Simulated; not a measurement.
# Cd3As2: the cost of one run

Method: DFT PBE, scalar-relativistic, plane waves, PAW.

## 1. Starting point

The structure is hexagonal, space group P6/mmm (No. 191). Conventional cell: a = 5.965 Å, b = 5.965 Å, c = 4.988 Å, α = 90.00°, β = 90.00°, γ = 120.00°. Around Cd (site symmetry -6m2) lie 2 As at 2.49 Å. Cd (site symmetry 6/mmm) has 6 Cd at 3.44 Å as nearest neighbours. As (site symmetry -6m2) has 2 Cd at 2.49 Å as nearest neighbours.

Structure file:

```xyz
5
Lattice="5.9652 0.0000 0.0000 -2.9826 5.1660 0.0000 0.0000 0.0000 4.9876" Properties=species:S:1:pos:R:3 pbc="T T T"
Cd    0.0000    3.4440    2.4938
Cd    2.9826    1.7220    2.4938
Cd    0.0000    0.0000    2.4938
As    0.0000    3.4440    0.0000
As    2.9826    1.7220    0.0000
```

A structure generator made this guess: random cell by space group and Wyckoff sites (P6/mmm, No. 191). Its size is a rough estimate.

## 2. A first look at the guess

Input file input.yaml:

```yaml
crystal:
  lattice:
    - [5.96517243, 0.0, 0.0]
    - [-2.98258622, 5.16599086, 0.0]
    - [0.0, 0.0, 4.98763296]
  atoms:
    - { symbol: Cd, position: [0.33333333, 0.66666667, 0.5] }
    - { symbol: Cd, position: [0.66666667, 0.33333333, 0.5] }
    - { symbol: Cd, position: [0.0, 0.0, 0.5] }
    - { symbol: As, position: [0.33333333, 0.66666667, 0.0] }
    - { symbol: As, position: [0.66666667, 0.33333333, 0.0] }
basis:
  ecutwfc: 420
kpoints:
  mp_grid: { grid: [3, 3, 4] }
hamiltonian:
  xc: pbe
scf:
  occupations: { method: gaussian, width: 0.1 }
  lower_state_search: "off"
output:
  forces: true
  stress: true
  eigenvalues: true
```

Command:

```
> dft run input.yaml --threads 1 --pin off --max-ram 2048MiB --backend cpu --events-out ev --progress --plain --runs-dir out
```

**Question.** How long does this run take on 1 thread of Intel Xeon Platinum 8488C (Sapphire Rapids), shared host, and how much memory does it need?

About 2.7 s, with a peak of 0.55 GiB.
